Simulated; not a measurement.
## Li started on a F site next to F started in the widest void in rocksalt LiF, 65 atoms, charge 0

All numbers come from an electronic-structure code (PAW, plane waves, no spin–orbit coupling) at the single k point (¼, ¼, ¼) without its symmetry partners. The atoms were relaxed with PBEsol in a fixed cell; other functionals are single points on those atoms unless said otherwise. The valence top and gap of the host come from its small cell on a dense mesh, with the band extrema sought between the mesh points, lined up by the mean potential, PBEsol gap 9.05 eV, r²SCAN gap 10.20 eV.

Cell: a = 8.015 Å, b = 8.015 Å, c = 8.015 Å, α = 90.00°, β = 90.00°, γ = 90.00°.

Nearest atoms after relaxation, from the placed atom (for vacancies from the middle of the vacant sites): F at 1.77 Å, F at 1.84 Å, F at 1.86 Å, F at 1.86 Å, Li at 2.19 Å, Li at 2.20 Å, Li at 2.24 Å, Li at 2.24 Å.

Chemical potentials μ are those of reference phases of the elements at zero temperature by the same functional (the usual solids, diamond for C, grey Sn, and the molecules H2, N2, O2, F2, Cl2, Br2 and S8).

```csv
functional,E(defect) − E(host) − Σ nμ + q·E_VBM (eV),monopole (eV),alignment (eV),formation energy at E_F = VBM (eV),moment (μB),"wall time, shared host"
PBEsol,5.38,0.00,0.00,5.38,1.0,47 s (relaxation)
r²SCAN,5.60,0.00,0.00,5.60,1.0,20 s
```

r²SCAN one-electron levels near the gap (the ten most localised at most), from the host's valence top:

```csv
level (eV),spin,filling,atoms sharing it,element of the atom with most weight
1.20,up,1.00,4.4,F
1.21,down,1.00,4.4,F
6.16,up,1.00,8.9,Li
8.16,down,0.00,10.1,Li
```

All elements are taken at their own reference at once; growth conditions shift these energies, within the limits that competing phases set.

One k point and a cell of this size can leave errors of several tenths of an eV in such numbers.

Wall times: PBEsol single point (5 runs), 0.3 to 11 s each on 7 to 8 threads, plus one NVIDIA GB300 GPU for one of the runs; r2SCAN single point (6 runs), 0.4 to 20 s each on 7 to 8 threads, plus one NVIDIA GB300 GPU for one of the runs; PBEsol relaxation (65 atoms), 47 s on 8 threads. They ran on 7 to 8 threads of Arm Neoverse V2 or Intel Xeon 6975P-C (where recorded), plus one NVIDIA GB300 GPU for 2 of the runs. This isn't a like-for-like benchmark. Some machines were shared with other jobs. The program was a development build.
